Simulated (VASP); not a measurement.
Set up this calculation in VASP 6.6.1, as the native input.

| Item | Value |
| --- | --- |
| Task | relaxation of the atoms |
| Functional | r2SCAN |
| Potentials or basis | VASP PAW PBE potentials, release 64 (H) |
| Cutoff | 520 eV |
| k mesh | 1 × 1 × 1 |
| Occupations | gaussian, width 0.02 eV |
| Spin | no spin polarisation |
| Further INCAR settings | ALGO = Normal; EDIFF = 1e-07; ISYM = 0; IBRION = 2; EDIFFG = -0.005; NSW = 90 |

The structure of H2 lies in POSCAR:

```
H
1.0
   10.0000000000      0.0000000000      0.0000000000
    0.0000000000     10.5000000000      0.0000000000
    0.0000000000      0.0000000000     11.0000000000
H
2
Direct
    0.5000000000      0.5000000000      0.4663636400
    0.5000000000      0.5000000000      0.5336363600
```

The input as run:

INCAR

```
  ALGO = Normal
  EDIFF = 1E-7
  EDIFFG = -0.005
  ENCUT = 520
  IBRION = 2
  ISIF = 2
  ISMEAR = 0
  ISYM = 0
  LASPH = T
  LCHARG = F
  LMIXTAU = T
  LREAL = F
  LWAVE = F
  METAGGA = R2SCAN
  NELM = 60
  NSW = 90
  PREC = Accurate
  SIGMA = 0.02
```

KPOINTS

```
k-points
0
Gamma
  1 1 1
```

Potentials or basis: VASP PAW PBE potentials, release 64 (H).

The run is started by

```sh
$ cat potpaw_PBE.64/H/POTCAR > POTCAR
$ mpirun -np 1 vasp_std > vasp.out
```

Results of the run:

```json
{"Energy gained by relaxing": "0.0 meV/atom", "Ionic steps": "3", "Gap between the frontier levels": "11.03 eV"}
```

Run time: 13 min on 1 thread of AMD EPYC 7R13 Processor (Zen 3) (shared host), peak memory 1.2 GiB.
